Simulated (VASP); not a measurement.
# Ag: self-consistent run

Ag, I4/mmm (no. 139), 1 atom in the cell. LDA, spin-orbit coupling; PAW potentials Ag (LDA set).

What the run is for: stress.

## Input

INCAR:
```
GGA = CA
LSORBIT = T
MAGMOM = 0 0 0
LORBIT = 11
ISMEAR = 1
SIGMA = 0.05
LWAVE = F
LCHARG = F
ISIF = 2
PREC = Accurate
LASPH = T
LREAL = F
ALGO = Normal
EDIFF = 1E-8
NELM = 200
GGA_COMPAT = F
ENCUT = 560
LMAXMIX = 4
NBANDS = 47
```

KPOINTS:
```
Automatic mesh
0
Gamma
  22 22 22
  0 0 0
```

POSCAR:
```
Ag
1.0
    0.0000000000      2.0427500000      2.0223225000
    2.0427500000      0.0000000000      2.0223225000
    2.0427500000      2.0427500000      0.0000000000
Ag
1
Direct
    0.0000000000      0.0000000000      0.0000000000
```

Commands:
```
cat potpaw_LDA.64/Ag/POTCAR > POTCAR
mpirun -np 1 vasp_ncl > vasp.out
```

## Result

- Pressure (GPa): -6.30
- Magnetisation (muB): 0.000, 0.000, 0.000
- Gap on the mesh (eV): 0.000
- Fermi level (eV): 8.314

VASP 6.6.1 took 1139 s on 1 core (Intel Xeon Platinum 8488C (Sapphire Rapids)), a shared host.
